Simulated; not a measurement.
## Trial structures of Mg3CdSe4: starts and ends

Level of theory: DFT PBE, scalar-relativistic, plane waves, PAW. Settings: cutoff 420 eV, Γ-centred meshes spaced at most about 0.3 Å⁻¹, and about 0.25 Å⁻¹ or finer for metals (2π included), Gaussian smearing. No spin polarisation in the final relaxations.

Each guess was relaxed in cell and atoms at zero pressure, within the symmetry of its start. All energies are static (0 K, no zero-point motion). Coordination counts Se atoms around Cd and Mg (those within 1.25 times the shortest such distance or 1.15 times the sum of covalent radii). For orderings, «n of Z unlike» gives the unlike atoms among the Z nearest shared sites at the start, averaged over those sites.

| guess | made from | start group | V start (Å³/atom) | end group | V end (Å³/atom) | coordination at the end | gap on mesh (eV) | E over the lowest end (meV/atom) |
| --- | --- | --- | --- | --- | --- | --- | --- | --- |
| 1 | Mg/Cd on rock salt sites, 6.0 of 12 unlike | Pm-3m | 23.5 | Pm-3m | 21.7 | Mg 6, Cd 6 | 0 | 61 |
| 2 | Mg/Cd on rock salt sites, 6.0 of 12 unlike | I4/mmm | 23.5 | ? | ? | ? | ? | ? |
| 3 | Mg/Cd on zinc blende sites, 4.0 of 12 unlike | P-4m2 | 23.5 | P-4m2 | 27.6 | Mg 4, Cd 4 | 1.87 | 0 |
| 4 | Mg/Cd on rock salt sites, 4.0 of 12 unlike | P4/mmm | 23.5 | P4/mmm | 21.7 | Mg 6, Cd 6 | 0.39 | 58 |

Guess 2 as it starts:

```xyz
8
Lattice="-2.8644 2.8644 5.7288 2.8644 -2.8644 5.7288 2.8644 2.8644 -5.7288" Properties=species:S:1:pos:R:3 pbc="T T T"
Mg    0.0000    0.0000    5.7288
Mg    0.0000    2.8644    2.8644
Mg    2.8644    0.0000    2.8644
Cd    0.0000    0.0000    0.0000
Se    0.0000    0.0000    8.5933
Se    0.0000    0.0000    2.8644
Se    0.0000    2.8644    0.0000
Se    2.8644    0.0000    0.0000
```

Problem. Fill in the missing row: what does this guess relax into, and where does it rank?

Solution. It ends in Mg and Cd ordered on rock salt sites, space group I4/mmm (No. 139), with a = 5.572 Å, c = 11.166 Å, 21.7 Å³/atom and a gap of 0.28 eV. It lies 59 meV/atom over the lowest end, within the noise of guess 4 and within the noise of guess 1. Counting Se atoms around Cd and Mg, this end has Mg 6, Cd 6 and the lowest (guess 3) has Mg 4, Cd 4.

```
Mg Cd Se
1.0
    -2.78613    2.78613    5.58323
     2.78613   -2.78613    5.58323
     2.78613    2.78613   -5.58323
Mg Cd Se
3 1 4
Cartesian
  0.0000 0.0000 5.5832
  0.0000 2.7861 2.7916
  2.7861 0.0000 2.7916
  0.0000 0.0000 0.0000
  0.0000 0.0000 8.3050
  0.0000 0.0000 2.8615
  0.0000 2.7861 0.0000
  2.7861 0.0000 0.0000
```

Energies over the elements count from the elements' standard structures at the same level, with no fitted energy shifts.

Problem. Is the lowest end bound against the elements?

Solution. Yes: its formation energy is −1.098 eV/atom. A negative formation energy is needed for stability but isn't enough: competing phases decide.

Kohn–Sham gaps at this level usually fall short of measured ones. The zero gap of Pm-3m may come from the functional, which often closes small gaps. The reference form of Se is held partly by dispersion forces, which this level lacks. With atoms moved at random, P-4m2 came back. Other cells relaxed within their symmetry can be saddle points. A lower structure may well exist outside this small set. Some types were kept out of the candidates beforehand, so the set may lack a known form.

Time and hardware: 4 of the runs behind this (PBE cell relaxation; inputs of 8 atoms) took 25 to 86 s of wall time each, on one thread of Intel Xeon 6975P-C (Granite Rapids). Launch command: `dft run input.yaml --threads 1 --pin off --max-ram 2560MiB --backend cpu --events-out ev --progress --plain --runs-dir out`. The hosts were shared, so the times are rough. The program was a development build.
